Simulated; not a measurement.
Li2Rh3: a bulk modulus from differences

The cell was found from a structure generator's guess, not taken from experiment.

The calculation used an electronic-structure code, DFT PBE, scalar-relativistic, plane waves, PAW. Plane waves to 420 eV, a 16×16×16 mesh through Γ for the 5-atom cell and 0.10 eV Gaussian smearing; no spin polarisation.

```cif
data_structure
_symmetry_space_group_name_H-M 'P 1'
_symmetry_Int_Tables_number 1
_cell_length_a 9.7199
_cell_length_b 9.7199
_cell_length_c 9.7199
_cell_angle_alpha 163.783
_cell_angle_beta 163.783
_cell_angle_gamma 23.012
_cell_volume 71.61
loop_
_atom_site_label
_atom_site_type_symbol
_atom_site_fract_x
_atom_site_fract_y
_atom_site_fract_z
_atom_site_occupancy
Li1 Li 0.18969 0.18969 0.00000 1
Li2 Li 0.81031 0.81031 0.00000 1
Rh1 Rh 0.40328 0.40328 0.00000 1
Rh2 Rh 0.59672 0.59672 0.00000 1
Rh3 Rh 0.00000 0.00000 0.00000 1
```

The cell was set to several volumes, with shape and atoms relaxed at each where symmetry leaves them free. Pressure is positive in compression, and energies count from the lowest row. No row has a gap on its mesh.

| row | V (Å³/atom) | P (GPa) | ΔE (meV/atom) |
| --- | --- | --- | --- |
| 1 | 12.603 | 7.53 | 32.2 |
| 2 | 13.033 | 4.60 | 16.2 |
| 3 | 13.462 | ? | ? |
| 4 | 13.892 | 1.18 | 1.5 |
| 5 | 14.322 | 0.00 | 0.0 |
| 6 | 14.751 | -1.12 | 1.5 |
| 7 | 15.181 | -1.88 | 5.4 |
| 8 | 15.754 | -2.70 | 13.7 |

Question: Find B = −V·ΔP/ΔV from rows 4 and 6 and from rows 1 and 2, and from the two its slope B′ and its value B0 at zero pressure.

Answer: Rows 4 and 6 give −(13.892 + 14.751)/2 × (-1.12 − (1.18))/(14.751 − 13.892) = 38.3 GPa at a mean pressure of 0.03 GPa. Rows 1 and 2 give −(12.603 + 13.033)/2 × (4.60 − (7.53))/(13.033 − 12.603) = 87.3 GPa at a mean pressure of 6.06 GPa. So B′ = (87.3 − 38.3)/(6.06 − (0.03)) = 8.13 and B0 = 38.3 − 8.13 × (0.03) = 38.1 GPa. A third-order Birch–Murnaghan fit to all the energies gives B0 = 37.6 GPa and B′ = 6.6.

Question: Estimate the pressure and energy of row 3.

Answer: From row 5, V0 = 14.322 × (1 + (0.00)/38.1) = 14.322 Å³/atom. Murnaghan's form P = (B0/B′)·[(V0/V)^B′ − 1] gives (38.1/8.13) × [(14.322/13.462)^8.13 − 1] = 3.07 GPa; the computed pressure is 2.62 GPa, so the estimate is off by +0.45 GPa. The work of compression from row 4, with the mean of the two pressures, gives ΔE = 1.5 + (3.07 + 1.18)/2 × (13.892 − 13.462)/160.2 × 1000 = 7.2 meV/atom (1 eV/Å³ = 160.2 GPa); the computed value is 6.5 meV/atom.

All volumes keep the k mesh of the relaxed cell. A later test with randomly moved atoms came back to the same energy, though modes that don't fit the test's cell weren't probed.

Wall times with 5 atoms in the input, where recorded: PBE cell relaxation (2 runs), 76 s to 4.9 min each; PBE fixed-volume relaxation (7 runs), 3.2 to 4.6 min each. They ran on one thread of Arm Neoverse V1. Launch command: `dft run input.yaml --threads 1 --pin off --max-ram 2560MiB --backend cpu --events-out ev --progress --plain --runs-dir out`. This isn't a like-for-like benchmark. The hosts were shared, so the times are rough. The program was a development build.
